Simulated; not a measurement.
Al3BAs4, ordered on the zincblende lattice with 8 atoms a cell, 8 atoms and 72 valence electrons in a cell of about 163 Å³, was run 7 times, each time on 4 threads of Arm Neoverse V2 (shared host). The times are single readings and vary with the host's load.

| run | k mesh | irreducible k | cutoff (eV) | plane waves | bands | SCF iterations | wall time | peak host memory (GiB) |
| --- | --- | --- | --- | --- | --- | --- | --- | --- |
| relaxation, PBE | 6×6×6 | 30 | 420 | 3227 | 44 | 50 | ? | ? |
| relaxation, r2SCAN | 6×6×6 | 30 | 500 | 4127 | 44 | 21 | ? | ? |
| bands, PBE | 6×6×6 | 30 | 420 | 3139 | 42 | 7 | 10 s | 0.68 |
| single point, r2SCAN | 6×6×6 | 30 | 500 | 4127 | 42 | 7 | 11 s | 0.97 |
| single point, HSE06 | 4×4×4 | 13 | 420 | 3139 | 42 | 18 | 2.2 min | 2.8 |
| single point, PBE+SOC | 6×6×6 | 30 | 420 | 3139 | 84 | 9 | 43 s | 1.7 |
| single point, PBE0 | 4×4×4 | 13 | 420 | 3139 | 42 | 20 | ? | ? |

(1) What time and memory did the runs marked ? need?

Answers

(1)
```json
{"run": "single point, PBE0", "wall time": "2.2 min", "peak host memory (GiB)": "2.8"}
{"run": "relaxation, r2SCAN", "wall time": "34 s", "peak host memory (GiB)": "1.1"}
{"run": "relaxation, PBE", "wall time": "36 s", "peak host memory (GiB)": "0.58"}
```

Only the levels marked +SOC include spin-orbit coupling.
